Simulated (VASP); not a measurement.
CdO (distorted rocksalt): a PBE single-point calculation in VASP

INCAR

```
ISMEAR = -1
LWAVE = .FALSE.
NELM = 120
LCHARG = .FALSE.
LASPH = .TRUE.
EDIFF = 1E-7
ISIF = 2
ENCUT = 520
PREC = Accurate
SIGMA = 0.02
LREAL = .FALSE.
NSW = 0
IBRION = -1
NBANDS = 16
GGA = PE
```

KPOINTS

```
KPOINTS created by Atomic Simulation Environment
0
Gamma
8 8 8
0 0 0
```

POSCAR

```
Cd O
 1.0000000000000000
    -0.0370000000000000    2.3982999999999999    2.3290999999999999
     2.3052000000000001   -0.0573000000000000    2.3494999999999999
     2.2681000000000000    2.3815000000000000   -0.0202000000000000
 Cd  O
   1   1
Cartesian
  2.2786129399999999  2.4019339000000000  0.0299010200000000
  2.1740894499999999  2.3785271099999998  2.3234254200000000
```

VASP ran with the recommended PBE PAW datasets (18 valence electrons in the cell).

From OUTCAR

```
k-points           NKPTS =    260   k-points in BZ     NKDIM =    260   number of bands    NBANDS=     16

   NELECT =      18.0000    total number of electrons

   dimension x,y,z NGX =    28 NGY =   24 NGZ =   24
   dimension x,y,z NGXF=    56 NGYF=   48 NGZF=   48

  energy-cutoff  :      520.00
  volume of cell :       26.19
      direct lattice vectors                 reciprocal lattice vectors
    -0.037000000  2.398300000  2.329100000    -0.213615782  0.205264226  0.214594059
     2.305200000 -0.057300000  2.349500000     0.213654751 -0.201690774  0.211077330
     2.268100000  2.381500000 -0.020200000     0.220263341  0.208338410 -0.211029267

 k-points in reciprocal lattice and weights: KPOINTS created by Atomic Simulation Env
   0.00000000  0.00000000  0.00000000       0.002
   0.12500000 -0.00000000  0.00000000       0.004
   0.25000000 -0.00000000  0.00000000       0.004
   0.37500000 -0.00000000  0.00000000       0.004
   0.50000000 -0.00000000  0.00000000       0.002
  -0.00000000  0.12500000 -0.00000000       0.004
   0.12500000  0.12500000  0.00000000       0.004
   0.25000000  0.12500000  0.00000000       0.004
   ...

 E-fermi :   2.0769

 k-point     1 :       0.0000    0.0000    0.0000
  band No.  band energies     occupation
      1     -15.3796      2.00000
      2      -4.8287      2.00000
      3      -4.7574      2.00000
      4      -4.6957      2.00000
      5      -4.4967      2.00000
      6      -4.4510      2.00000
      7       0.5791      2.00000
      8       0.6726      2.00000
      9       0.8312      2.00000
     10       1.5195      2.00000
     11      16.8700      0.00000
     12      18.3865      0.00000
     13      18.8241      0.00000
     14      19.1437      0.00000
     15      19.5241      0.00000
     16      20.2979      0.00000

 k-point     2 :       0.1250   -0.0000    0.0000
  band No.  band energies     occupation
      1     -15.2773      2.00000
      2      -4.8704      2.00000
      3      -4.7963      2.00000
      4      -4.6751      2.00000
      5      -4.5574      2.00000
      6      -4.5221      2.00000
      7      -0.4951      2.00000
      8       0.8416      2.00000
      9       0.9767      2.00000
     10       2.8798      0.00000
     11      14.9330      0.00000
     12      17.2332      0.00000
     13      18.0566      0.00000
     14      18.5338      0.00000
     15      20.2560      0.00000
     16      20.8643      0.00000

 k-point     3 :       0.2500   -0.0000    0.0000
  band No.  band energies     occupation
      1     -15.0186      2.00000
      2      -5.1460      2.00000
      3      -5.0014      2.00000
      4      -4.8653      2.00000
      5      -4.4550      2.00000
      6      -4.4369      2.00000
      7      -1.4699      2.00000
      8       1.2828      2.00000
      9       1.4044      2.00000
     10       4.5391      0.00000
     11      12.0855      0.00000
     12      15.4496      0.00000
     13      16.4430      0.00000
     14      18.6048      0.00000
     15      21.1182      0.00000
     16      21.7925      0.00000

 k-point     4 :       0.3750   -0.0000    0.0000
  band No.  band energies     occupation
      1     -14.7399      2.00000
      2      -5.5004      2.00000
      3      -5.2521      2.00000
      4      -5.1378      2.00000
      5      -4.3090      2.00000
      6      -4.2535      2.00000
      7      -1.8320      2.00000
      8       1.6659      2.00000
      9       1.8367      1.99999
     10       5.8753      0.00000
     11       9.9668      0.00000
     12      14.0734      0.00000
     13      15.0626      0.00000
     14      19.2168      0.00000
     15      22.3764      0.00000
     16      23.0655      0.00000

 k-point     5 :       0.5000   -0.0000    0.0000
  band No.  band energies     occupation
      1     -14.6175      2.00000
      2      -5.6739      2.00000
      3      -5.3578      2.00000
      4      -5.2493      2.00000
      5      -4.2451      2.00000
      6      -4.1725      2.00000
      7      -1.8753      2.00000
      8       1.8172      2.00000
      9       2.0111      1.92811
     10       6.4562      0.00000
     11       9.1235      0.00000
     12      13.5659      0.00000
     13      14.5530      0.00000
     14      19.6768      0.00000
     15      22.7795      0.00000
     16      23.5817      0.00000

 k-point     6 :      -0.0000    0.1250   -0.0000
  band No.  band energies     occupation
      1     -15.2799      2.00000
      2      -4.8719      2.00000
      3      -4.7883      2.00000
      4      -4.7181      2.00000
      5      -4.5300      2.00000
      6      -4.5167      2.00000
      7      -0.5213      2.00000
      8       0.8695      2.00000
      9       0.9911      2.00000
     10       2.8685      0.00000
     11      14.7539      0.00000
     12      17.5328      0.00000
     13      18.0767      0.00000
     14      18.5075      0.00000
     15      20.5033      0.00000
     16      20.8720      0.00000

 k-point     7 :       0.1250    0.1250    0.0000
  band No.  band energies     occupation
      1     -15.2469      2.00000
      2      -4.8583      2.00000
      3      -4.8032      2.00000
      4      -4.6941      2.00000
      5      -4.6417      2.00000
      6      -4.4429      2.00000
      7      -0.3147      2.00000
      8       0.5142      2.00000
      9       0.7776      2.00000
     10       3.3665      0.00000
     11      15.4272      0.00000
     12      16.4900      0.00000
     13      16.9079      0.00000
     14      17.3920      0.00000
     15      21.2794      0.00000
     16      22.3707      0.00000

 k-point     8 :       0.2500    0.1250    0.0000
  band No.  band energies     occupation
      1     -15.0537      2.00000
      2      -5.0863      2.00000
      3      -4.9451      2.00000
      4      -4.6937      2.00000
      5      -4.5781      2.00000
      6      -4.3766      2.00000
      7      -1.1187      2.00000
      8       0.8424      2.00000
      9       0.9427      2.00000
     10       4.7095      0.00000
     11      12.9551      0.00000
     12      14.9145      0.00000
     13      16.1783      0.00000
     14      17.4378      0.00000
     15      21.5814      0.00000
     16      23.7246      0.00000

 k-point     9 :       0.3750    0.1250    0.0000
  band No.  band energies     occupation
      1     -14.8007      2.00000
      2      -5.3248      2.00000
      3      -5.1676      2.00000
      4      -4.9146      2.00000
      5      -4.4148      2.00000
      6      -4.2268      2.00000
      7      -1.6900      2.00000
      8       1.2056      2.00000
      9       1.3354      2.00000
     10       6.0656      0.00000
     11      10.4604      0.00000
     12      13.6053      0.00000
     13      15.1659      0.00000
     14      18.7085      0.00000
     15      21.8440      0.00000
     16      24.2650      0.00000

 k-point    10 :       0.5000    0.1250    0.0000
  band No.  band energies     occupation
      1     -14.6380      2.00000
      2      -5.5110      2.00000
      3      -5.2622      2.00000
      4      -5.1138      2.00000
      5      -4.2803      2.00000
      6      -4.1661      2.00000
      7      -1.8334      2.00000
      8       1.3083      2.00000
      9       1.6424      2.00000
     10       7.1108      0.00000
     11       8.9936      0.00000
     12      12.9118      0.00000
     13      14.5436      0.00000
     14      20.0532      0.00000
     15      21.8660      0.00000
     16      24.0888      0.00000

 k-point    11 :      -0.3750    0.1250   -0.0000
  band No.  band energies     occupation
      1     -14.6759      2.00000
      2      -5.5131      2.00000
      3      -5.2061      2.00000
      4      -5.0976      2.00000
      5      -4.2904      2.00000
      6      -4.2014      2.00000
      7      -1.7824      2.00000
      8       1.0096      2.00000
      9       1.8628      1.99996
     10       6.8306      0.00000
     11       9.4812      0.00000
     12      12.8376      0.00000
     13      14.7017      0.00000
     14      20.9873      0.00000
     15      21.7219      0.00000
     16      22.5757      0.00000

 k-point    12 :      -0.2500    0.1250   -0.0000
  band No.  band energies     occupation
      1     -14.8878      2.00000
      2      -5.2734      2.00000
      3      -5.0661      2.00000
      4      -4.9437      2.00000
      5      -4.4654      2.00000
      6      -4.2635      2.00000
      7      -1.5128      2.00000
      8       0.6395      2.00000
      9       1.7714      2.00000
     10       5.5887      0.00000
     11      11.4343      0.00000
     12      13.2817      0.00000
     13      15.7850      0.00000
     14      20.2410      0.00000
     15      21.1475      0.00000
     16      22.7558      0.00000

 ...

  Total        1.9545241      0.5625531      1.1880012      0.2152166      0.1156121     -0.0766966
  in kB      119.5773031     34.4168633     72.6816240     13.1668971      7.0731218     -4.6922766
  external PRESSURE =      75.5585968 kB  Pullay stress =       0.0000000 kB

 POSITION                                       TOTAL-FORCE (eV/Angst)
 -----------------------------------------------------------------------------------
      2.27861      2.40193      0.02990        -0.627763      0.015751     -0.213919
      2.17409      2.37853      2.32343         0.627763     -0.015751      0.213919
 -----------------------------------------------------------------------------------
    total drift:                                0.000154      0.000190      0.000209

  FREE ENERGIE OF THE ION-ELECTRON SYSTEM (eV)
  ---------------------------------------------------
  free  energy   TOTEN  =        -7.6540987140 eV

  energy  without entropy=       -7.6538929457  energy(sigma->0) =       -7.65399583
```

```yaml
gap_between_bands_v_and_c_on_the_k_mesh: -0.55 eV (bands overlap: a metal)
least_direct_gap_on_the_k_mesh: 0.69 eV
pressure: 7.6 GPa
largest_force: 0.66 eV/Å
```

Band v is the last that the valence electrons fill when counted band by band, and c is the next.
